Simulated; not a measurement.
Crystal: CO2, fluorite type, 3 atoms in the cell.

Computed with r²SCAN, all-electron LAPW, point nucleus.

k-mesh 13×13×13 Γ-centred; Fermi–Dirac smearing of 0.1 eV; no spin polarisation.

The fit to the energies gives V₀ = 7.402 Å³/atom (a₀ = 4.462 Å), B₀ = 186 GPa, B₀′ = 4.63.

(1) What pressure does the program print at V = 7.206 Å³/atom, and how far above the lowest computed point (V = 7.433 Å³/atom) does the energy lie?

Results:

(1) 5.32 GPa and 3.10 meV/atom. All points:

| V (Å³/atom) | a (Å) | E − E(min) (meV/atom) | P (GPa) |
| --- | --- | --- | --- |
| 6.978 | 4.3749 | 15.65 | 12.56 |
| 7.206 | 4.4220 | 3.10 | 5.32 |
| 7.433 | 4.4681 | 0.00 | -0.78 |
| 7.661 | 4.5132 | 4.86 | -5.92 |
| 7.888 | 4.5574 | 16.41 | -10.21 |

This cubic structure is a model: it isn't the usual form of the substance at ambient conditions, and such phases are metastable or hypothetical.
